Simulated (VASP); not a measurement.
Write the native input for VASP 6.6.1 that does the following.

* Task: relaxation of the atoms
* Functional: PBE
* Dispersion: D3(BJ)
* Potentials or basis: VASP PAW PBE potentials, release 64 (Cl, H)
* Cutoff: 400 eV
* k mesh: 1 × 1 × 1
* Occupations: gaussian, width 0.01 eV
* Spin: no spin polarisation
* Atoms held fixed (from 0): [0]
* Further INCAR settings: ALGO = Fast; EDIFF = 1e-07; ISYM = 0; IBRION = 2; EDIFFG = -0.03; NSW = 120

The structure of ClH lies in POSCAR:

```
HCl
1.0
   11.7297382172      0.0000000000      0.0000000000
    0.0000000000     12.2297382172      0.0000000000
    0.0000000000      0.0000000000     12.7297382172
Cl H
1 1
Selective dynamics
Direct
    0.5117905123      0.5543649502      0.4919316112  F F F
    0.4882094877      0.4538118397      0.5080683888  T T T
```

The input as run:

INCAR

```
SYSTEM = HCl
  PREC = Accurate
  ENCUT = 400
  EDIFF = 1E-7
  ISMEAR = 0
  SIGMA = 0.01
  LREAL = .False.
  LASPH = .True.
  NELM = 60
  ALGO = Fast
  ISIF = 2
  LWAVE = .False.
  LCHARG = .False.
  GGA = PE
  IVDW = 12
  IBRION = 2
  NSW = 120
  EDIFFG = -0.03
  ISYM = 0
```

KPOINTS

```
Automatic mesh
0
Gamma
  1 1 1
  0 0 0
```

Potentials or basis: VASP PAW PBE potentials, release 64 (Cl, H).

The run is started by

```bash
$ cat potpaw_PBE.64/Cl/POTCAR potpaw_PBE.64/H/POTCAR > POTCAR
$ mpirun -np 1 vasp_gam > vasp.out
```

Results of the run:

```json
{
 "Energy gained by relaxing": "0.6 meV/atom",
 "Ionic steps": "3",
 "Gap between the frontier levels": "6.86 eV",
 "Dispersion energy per atom": "-0.004 eV"
}
```

Run time: 3.8 min on 1 thread of Intel(R) Xeon(R) Platinum 8375C CPU @ 2.90GHz (Ice Lake), with other jobs on the host, peak memory 1.1 GiB.
